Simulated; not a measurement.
AlGa3N4, ordered on the zincblende lattice with 8 atoms a cell, 8 atoms and 62 valence electrons in a cell of about 89 Å³, was run 8 times, each time on 4 threads of AMD EPYC 9R45 96-Core Processor (Zen 5) (shared host). The times are single readings and vary with the host's load.

```tsv
run	k mesh	irreducible k	cutoff (eV)	plane waves	bands	SCF iterations	wall time	peak host memory (GiB)
relaxation, PBE	8×8×8	59	420	1791	39	69	21 s	0.59
relaxation, r2SCAN	8×8×8	59	500	2245	39	30	15 s	0.92
bands, PBE	8×8×8	59	420	1743	37	6	3.4 s	0.63
single point, r2SCAN	8×8×8	59	500	2245	37	8	5 s	0.75
single point, HSE06	4×4×4	13	420	1743	37	14	35 s	1.6
single point, PBE+SOC	8×8×8	59	420	1743	74	9	12 s	1.4
field response, r2SCAN	6×6×6	112	500	2245	39	14	73 s	3
single point, PBE0	4×4×4	13	420	1743	37	12	34 s	1.6
```

The slowest run (field response, r2SCAN) took about 22 times as long as the quickest (bands, PBE).

Only the levels marked +SOC include spin-orbit coupling.
